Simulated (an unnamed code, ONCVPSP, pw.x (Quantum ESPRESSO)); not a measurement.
## pw.x on bcc La: one setting changed

Potential: optimised norm-conserving Vanderbilt (ONCV), ONCVPSP 4.0.1.1 (patched build), PBE; core [Kr] 4d10, reference 5s2 5p6 5d1 6s2; waves: 5s+6s: rc 2.55 bohr, ncon 5, nbas 10, qcut 5.9 1/bohr, 2 projectors; 5p: rc 2.35 bohr, ncon 4, nbas 8, qcut 5.3 1/bohr, 3 projectors, debl 2.5 Ha; 5d: rc 2.85 bohr, ncon 4, nbas 7, qcut 3.5 1/bohr, 2 projectors, debl 0.4 Ha; f scattering state at 0.36 Ha: rc 2.25 bohr, ncon 4, nbas 7, qcut 4.8 1/bohr, 2 projectors, debl 3.2 Ha; local part: polynomial inside 2.00 bohr (lpopt 5, dvloc0 0 Ha); core correction: Teter function, fcfact 2, rcfact 1.35. In the f channel the program set the typed energies aside and used -0.160, 3.040 Ha.

The reference run (k-mesh 11³, cutoffs 50/200 Ry, Fermi–Dirac 0.01 Ry, mixing_beta 0.4, conv_thr 1e-9, no spin) gives 0.41 GPa at 37.811 Å³/atom, where all-electron LAPW gives 0.21 GPa. This run, with its own iteration cap, changes tot_charge to -2, a wrong or extreme entry chosen on purpose.

```
&control
  calculation='scf', prefix='x', pseudo_dir='./', outdir='./tmp', tstress=.true., disk_io='none'
/
&system
  ibrav=0, nat=1, ntyp=1, ecutwfc=50, ecutrho=200, nbnd=13,
  occupations='smearing', smearing='fd', degauss=0.01, tot_charge=-2
/
&electrons
  conv_thr=1e-09, mixing_beta=0.4, electron_maxstep=70
/
ATOMIC_SPECIES
La 1.0 La.UPF
CELL_PARAMETERS angstrom
  -2.11439468 2.11439468 2.11439468
  2.11439468 -2.11439468 2.11439468
  2.11439468 2.11439468 -2.11439468
ATOMIC_POSITIONS crystal
La 0.0000 0.0000 0.0000
K_POINTS automatic
11 11 11 0 0 0
```

```bash
pw.x < La.scf.in > La.scf.out
```

Q: How does the run end?

A: It converges in 9 iterations; the free energy moves by +22.00 eV/atom and the pressure by +110.70 GPa. The cell is charged against a uniform background, so energy and pressure depend on the zero of the potential and are not those of the crystal.

```
Message from routine setup:
     using ibrav=0 with symmetry is DISCOURAGED, use correct ibrav instead
     lattice parameter (alat)  =       6.9206  a.u.
     unit-cell volume          =     255.1613 (a.u.)^3
     number of electrons       =        13.00
     number of Kohn-Sham states=           13
     kinetic-energy cutoff     =      50.0000  Ry
     charge density cutoff     =     200.0000  Ry
     scf convergence threshold =      1.0E-09
     Exchange-correlation= PBE
     number of k points=    56  Fermi-Dirac smearing, width (Ry)=  0.0100
     iteration #  1     ecut=    50.00 Ry     beta= 0.40
     total energy              =     -64.17278680 Ry
     estimated scf accuracy    <       0.77899497 Ry
     iteration #  2     ecut=    50.00 Ry     beta= 0.40
     total energy              =     -64.19488312 Ry
     estimated scf accuracy    <       0.07775905 Ry
     iteration #  3     ecut=    50.00 Ry     beta= 0.40
     total energy              =     -64.21766412 Ry
     estimated scf accuracy    <       0.00068207 Ry
     iteration #  4     ecut=    50.00 Ry     beta= 0.40
     c_bands:  2 eigenvalues not converged
     c_bands:  2 eigenvalues not converged
     c_bands:  3 eigenvalues not converged
     c_bands:  3 eigenvalues not converged
     c_bands:  1 eigenvalues not converged
     c_bands:  2 eigenvalues not converged
     [... 34 repeated lines left out ...]
     total energy              =     -64.22204556 Ry
     estimated scf accuracy    <       0.00004681 Ry
     iteration #  5     ecut=    50.00 Ry     beta= 0.40
     [... 25 repeated lines left out ...]
     total energy              =     -64.22205048 Ry
     estimated scf accuracy    <       0.00000607 Ry
     iteration #  6     ecut=    50.00 Ry     beta= 0.40
     [... 8 repeated lines left out ...]
     total energy              =     -64.22205149 Ry
     estimated scf accuracy    <       0.00000205 Ry
     iteration #  7     ecut=    50.00 Ry     beta= 0.40
     [... 1 repeated lines left out ...]
     total energy              =     -64.22205189 Ry
     estimated scf accuracy    <          3.6E-09 Ry
     iteration #  8     ecut=    50.00 Ry     beta= 0.40
     [... 5 repeated lines left out ...]
     total energy              =     -64.22205191 Ry
     estimated scf accuracy    <          8.1E-09 Ry
     iteration #  9     ecut=    50.00 Ry     beta= 0.40
     the Fermi energy is    11.1097 ev
!    total energy              =     -64.22205191 Ry
     estimated scf accuracy    <          2.7E-10 Ry
     smearing contrib. (-TS)   =      -0.00829831 Ry
     The total energy is F=E-TS. E is the sum of the following terms:
     one-electron contribution =      -3.73938430 Ry
     hartree contribution      =       7.69139411 Ry
     xc contribution           =     -13.06211350 Ry
     ewald contribution        =     -55.10364991 Ry
     convergence has been achieved in   9 iterations
          total   stress  (Ry/bohr**3)                   (kbar)     P=     1111.05
     Message from routine punch:
     Nothing written, as per user request (disk_io='none')
```

The run took about 22 s on one core of a shared host (Intel(R) Xeon(R) Platinum 8175M CPU @ 2.50GHz, 96 threads, 755 GiB, load 40).

Quantum ESPRESSO was version 7.5.
